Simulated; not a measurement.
# NaFeAs: the cost of one run

Program: an electronic-structure code, driven from Python. The levels of theory stand in the script. These are calculated values, not measurements.

## 1. Starting point

Symmetry: P4/nmm, No. 129, tetragonal system. The conventional cell has a = 3.877 Å, b = 3.877 Å, c = 7.322 Å, α = 90.00°, β = 90.00°, γ = 90.00°. Around Na (site symmetry 4mm) lie 5 As at 2.94 to 3.14 Å and 4 Fe at 3.26 Å. Fe (site symmetry -4m2) has 4 As at 2.49 Å and 4 Fe at 2.74 Å as nearest neighbours. As (site symmetry 4mm) has 4 Fe at 2.49 Å and 5 Na at 2.94 to 3.14 Å as nearest neighbours.

No structure file is read: the coordinates are typed or built in the script.

## 2. Script

lattice_nafeas.py reads:

```python
"""Relaxed cell of NaFeAs under several functionals."""

import dft as az
import numpy as np
from pymatgen.core import Lattice, Structure
from pymatgen.io.ase import AseAtomsAdaptor

def edges_and_angles(cell):
    cell = np.asarray(cell)
    a, b, c = np.linalg.norm(cell, axis=1)
    cosines = cell[1] @ cell[2] / (b * c), cell[0] @ cell[2] / (a * c), cell[0] @ cell[1] / (a * b)
    return (a, b, c, *np.degrees(np.arccos(cosines)))


def main() -> None:
    pmg_structure = Structure(
        Lattice([[3.87676772, 0.0, 0.0], [0.0, 3.87676772, 0.0], [0.0, 0.0, 7.32216623]]),
        ["Na", "Na", "Fe", "Fe", "As", "As"],
        [
            [0.0, 0.5, 0.3571843],
            [0.5, 0.0, 0.6428157],
            [0.0, 0.0, 0.0],
            [0.5, 0.5, 0.0],
            [0.5, 0.0, 0.21371917],
            [0.0, 0.5, 0.78628083],
        ],
    )
    cell = az.Crystal.from_ase(AseAtomsAdaptor.get_atoms(pmg_structure)).moments(Fe=4.5)

    base = (
        cell.calculation()
        .kpoints(7, 7, 4)
        .occupations("cold", width=0.05)
        .spin(az.SpinTreatment.COLLINEAR)
        .relax(cell=True)
    )

    levels = [("blyp", "d3bj"), ("pbesol", "d3bj"), ("lda", "none")]
    print("level            a       b       c    alpha   beta  gamma  V/atom  steps")
    for name, dispersion in levels:
        seen = []
        run = base.functional(name, dispersion=dispersion).session().plan()
        out = run.execute(on_event=lambda e: seen.append(e) if e["event"] == "relax_step" else None)
        cell = out.lattice.cell_ang
        label = name if dispersion == "none" else f"{name}+{dispersion}"
        print("{:13s} {:7.4f} {:7.4f} {:7.4f} {:6.2f} {:6.2f} {:6.2f}".format(label, *edges_and_angles(cell)), f"{abs(np.linalg.det(cell)) / len(out.lattice.sites):7.3f} {len(seen):5d}")


if __name__ == "__main__":
    main()
```

## 3. What the engine is handed

The engine receives this input (first run):

```yaml
crystal:
  lattice:
    - [3.87676772, 0.0, 0.0]
    - [0.0, 3.87676772, 0.0]
    - [0.0, 0.0, 7.32216623]
  atoms:
    - { symbol: Na, position: [0.0, 0.5, 0.3571843] }
    - { symbol: Na, position: [0.5, 0.0, 0.6428157] }
    - { symbol: Fe, position: [0.0, 0.0, 0.0] }
    - { symbol: Fe, position: [0.5, 0.5, 0.0] }
    - { symbol: As, position: [0.5, 0.0, 0.21371917] }
    - { symbol: As, position: [0.0, 0.5, 0.78628083] }
kpoints:
  mp_grid:
    grid: [7, 7, 4]
hamiltonian:
  xc: blyp
  dispersion: d3bj
magnetization:
  spin_polarized: true
  per_species:
    Fe: 4.5
scf:
  occupations:
    method: cold
    width: 0.05
relax:
  cell: {}
```

## 4. Running it

On the command line:

```
$ python lattice_nafeas.py
```

What time and memory should one allow on 1 thread of Arm Neoverse V1, shared host?

About 13 min, with a peak of 0.62 GiB.
